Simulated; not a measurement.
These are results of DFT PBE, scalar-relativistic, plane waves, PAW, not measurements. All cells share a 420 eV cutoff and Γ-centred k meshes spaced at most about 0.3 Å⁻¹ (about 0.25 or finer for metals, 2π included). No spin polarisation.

Each guess is relaxed in cell and atoms at zero pressure, on a coarse mesh first where it starts far from rest and then on a converged one. The steps can't lower the symmetry of the start, but it can rise. Energies are static (0 K, no zero-point motion).

Two unrelaxed guesses for Os4C:

Guess 1.

```cif
data_structure
_symmetry_space_group_name_H-M 'Im-3m'
_symmetry_Int_Tables_number 229
_cell_length_a 5.1781
_cell_length_b 5.1781
_cell_length_c 5.1781
_cell_angle_alpha 90.000
_cell_angle_beta 90.000
_cell_angle_gamma 90.000
_cell_volume 138.84
loop_
_atom_site_label
_atom_site_type_symbol
_atom_site_symmetry_multiplicity
_atom_site_Wyckoff_symbol
_atom_site_fract_x
_atom_site_fract_y
_atom_site_fract_z
_atom_site_occupancy
Os1 Os 8 c 0.25000 0.25000 0.25000 1
C1 C 2 a 0.00000 0.00000 0.00000 1
```

Guess 2.

```cif
data_structure
_symmetry_space_group_name_H-M 'Pm-3m'
_symmetry_Int_Tables_number 221
_cell_length_a 4.4623
_cell_length_b 4.4623
_cell_length_c 4.4623
_cell_angle_alpha 90.000
_cell_angle_beta 90.000
_cell_angle_gamma 90.000
_cell_volume 88.85
loop_
_atom_site_label
_atom_site_type_symbol
_atom_site_symmetry_multiplicity
_atom_site_Wyckoff_symbol
_atom_site_fract_x
_atom_site_fract_y
_atom_site_fract_z
_atom_site_occupancy
Os1 Os 3 d 0.50000 0.00000 0.00000 1
Os2 Os 1 b 0.50000 0.50000 0.50000 1
C1 C 1 a 0.00000 0.00000 0.00000 1
```

Task: Do they relax into the same structure? If not, which is lower?

Result: No. Guess 2 ends lower, by 0.70 eV/atom. Guess 1: Im-3m at 13.9 Å³/atom → Im-3m at 14.1 Å³/atom; Guess 2: Pm-3m at 17.8 Å³/atom → Pm-3m at 13.1 Å³/atom. Counting Os atoms around C (those within 1.25 times the shortest such distance or 1.15 times the sum of covalent radii), the end of guess 1 has C 8 and the end of guess 2 has C 6. End of guess 1. Conventional cell: a = 5.205 Å. Os has 2 C at 2.25 Å and 6 Os at 2.60 Å; around C lie 8 Os at 2.25 Å. End of guess 2. Conventional cell: a = 4.028 Å. Around Os on a site of symmetry 4/mmm lie 2 C at 2.01 Å and 12 Os at 2.85 Å; Os on a site of symmetry m-3m is surrounded by 12 Os at 2.85 Å; around C lie 6 Os at 2.01 Å.

Cells without such a test can be saddle points. Shaken at random and relaxed again, the end of guess 2 falls into a cell with space group P4mm (No. 99), 53 meV/atom lower and the lowest form computed, so it is a saddle point or a shallow minimum. Even the lowest of the cells shown lies +0.68 eV/atom against the elements. These runs have no spin–orbit coupling, which can matter for Os. Some candidate types were left out of the draw beforehand, so a known form may be missing.
